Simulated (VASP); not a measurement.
# LuH3: relaxation of cell and atoms with r2SCAN

Crystal: LuH3.

```
Lu H
1.0
     0.00000    2.49592    2.49592
     2.49592    0.00000    2.49592
     2.49592    2.49592    0.00000
Lu H
1 3
Direct
  0.00000 0.00000 0.00000
  0.75000 0.75000 0.75000
  0.25000 0.25000 0.25000
  0.50000 0.50000 0.50000
```

The cell was built by a generator and needn't be a form met in nature.

```json
{
  "Program": "VASP 6.6.1",
  "Task": "relaxation of cell and atoms",
  "Functional": "r2SCAN",
  "Potentials or basis": "VASP PAW PBE potentials, release 64 (Lu, H)",
  "Cutoff": "600 eV",
  "k mesh": "10 × 10 × 10",
  "Occupations": "gaussian, width 0.03 eV",
  "Spin": "no spin polarisation",
  "Further INCAR settings": "ALGO = Normal; EDIFF = 1e-07; IBRION = 2; EDIFFG = -0.005; NSW = 90; ISIF = 3"
}
```

```yaml
Relaxed_volume: 7.78 Å³/atom
Relaxed_cell: a = 3.531 Å, b = 3.531 Å, c = 3.531 Å, α = 60.00°, β = 60.00°, γ = 60.00°
Space_group_after_relaxing_to_0.05_Å: Fm-3m (No. 225)
Energy_gained_by_relaxing: 0.0 meV/atom
Ionic_steps: 2
Pressure_after_relaxing: 0.0 GPa
Band_gap_on_the_k_mesh: none (metal or under the smearing width)
```

Final structure:
```
Lu H
1.0
     0.00000    2.49704    2.49704
     2.49704    0.00000    2.49704
     2.49704    2.49704    0.00000
Lu H
1 3
Direct
  0.00000 0.00000 0.00000
  0.75000 0.75000 0.75000
  0.25000 0.25000 0.25000
  0.50000 0.50000 0.50000
```

Levels at points of the mesh, in eV from the Fermi level:
```
           k point  band 11  band 12  band 13  band 14  band 15  band 16  band 17  band 18
(0.00, 0.00, 0.00)    -6.63    -6.63    -2.32     0.08     0.08     0.08     0.71     3.02
(0.50, 0.00, 0.00)    -6.65    -6.62    -6.57    -1.74    -0.11    -0.11     4.51     4.51
(0.50, 0.50, 0.00)    -6.67    -6.66    -6.66    -5.90     4.75     4.88     4.88     4.88
```

Run time: 3 min on 1 thread of Intel(R) Xeon(R) Platinum 8488C (Sapphire Rapids) (shared host), peak memory 0.2 GiB.

Caveat: the PAW data sets were made with another functional, which shifts forces and pressure a little. Spin-orbit coupling is left out, which matters for the levels of Lu.
